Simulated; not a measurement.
# Energy ranking of Yb2Zr structures

All numbers below come from DFT PBE, scalar-relativistic, plane waves, PAW. All cells share a 420 eV cutoff and Γ-centred k meshes spaced at most about 0.3 Å⁻¹ (about 0.25 or finer for metals, 2π included). Spin is collinear in cells that carry moments; the others ran without spin or lost their moments.

Formation energies are uncorrected and refer to the elements' standard structures at the same level.

These are static total energies at zero pressure. Larger cells and other orderings weren't all tried, so the list isn't exhaustive. The 4f shell of Yb is treated without a Hubbard U. The magnetic state reached may not be the lowest.

Invented guesses were relaxed alike, and ends that match in structure, energy and magnetic state were merged. ΔE counts from the first row. Coordination counts all near atoms (those within 1.25 times the shortest distance at each site; a plus sign parts nearer from farther groups; a slash parts the counts of unlike sites). The ends were matched against large subsets of the Crystallography Open Database and the Materials Project, so a missing match doesn't prove that a structure is unreported.

```
#         reached from                type and space group  atoms  Å³/atom      coordination  ΔE (meV/atom)  gap on mesh (eV)           moments  in databases
1  ErGa2 type (P6/mmm)                    P6/mmm (No. 191)      3     27.6      Yb 11, Zr 14              0              0.00              none      no match
2  DyTe2 type (P4/nmm)             Cu2Sb, P4/nmm (No. 129)      6     29.5  Yb 5+4/8+4, Zr 9            214              0.00              none      no match
3    YIr2 type (Fd-3m)  cubic Laves (C15), Fd-3m (No. 227)      6     28.9     Yb 6+6, Zr 16            326              0.00  parallel, 1.0 μB      no match
4          random cell                    P4/mmm (No. 123)      3     34.7      Yb 2/4, Zr 6            546              0.00              none      no match
5   BaCl2 type (Fm-3m)           fluorite, Fm-3m (No. 225)      3     35.1      Yb 4+6, Zr 8            616              0.00              none      no match
```

The lowest: Space group P6/mmm (No. 191), hexagonal, a = 5.443 Å, c = 3.226 Å. Yb is surrounded by 5 Yb at 3.14–3.23 Å and 6 Zr at 3.53 Å; Zr is surrounded by 2 Zr at 3.23 Å and 12 Yb at 3.53 Å. Its energy over the elements is +0.25 eV/atom. A positive value: parting into the elements would lower its energy. An observed structure of this formula, if there is one, may be missing.

```xyz
3
Lattice="5.4432 0.0000 0.0000 -2.7216 4.7139 0.0000 0.0000 0.0000 3.2257" Properties=species:S:1:pos:R:3 pbc="T T T"
Yb    0.0000    3.1426    1.6129
Yb    2.7216    1.5713    1.6129
Zr    0.0000    0.0000    0.0000
```

The second: Space group P4/nmm (No. 129), tetragonal, a = 4.546 Å, c = 8.561 Å. Yb on a site of symmetry 4mm has 5 Zr at 3.21–3.25 Å and 4 Yb at 3.71 Å; around Yb on a site of symmetry -4m2 lie 4 Yb at 3.21 Å, 4 Zr at 3.32 Å and 4 Yb at 3.71 Å; Zr is surrounded by 9 Yb at 3.21–3.32 Å. Counting all near atoms, the first has Yb 11, Zr 14 and the second has Yb 5+4/8+4, Zr 9. Cells relaxed within their symmetry can be saddle points.

```xyz
6
Lattice="4.5460 0.0000 0.0000 0.0000 4.5460 0.0000 0.0000 0.0000 8.5605" Properties=species:S:1:pos:R:3 pbc="T T T"
Yb    0.0000    2.2730    2.9315
Yb    2.2730    0.0000    5.6290
Yb    0.0000    0.0000    0.0000
Yb    2.2730    2.2730    0.0000
Zr    0.0000    2.2730    6.1369
Zr    2.2730    0.0000    2.4236
```

Some candidate types were left out of the draw beforehand, so a known form may be missing.
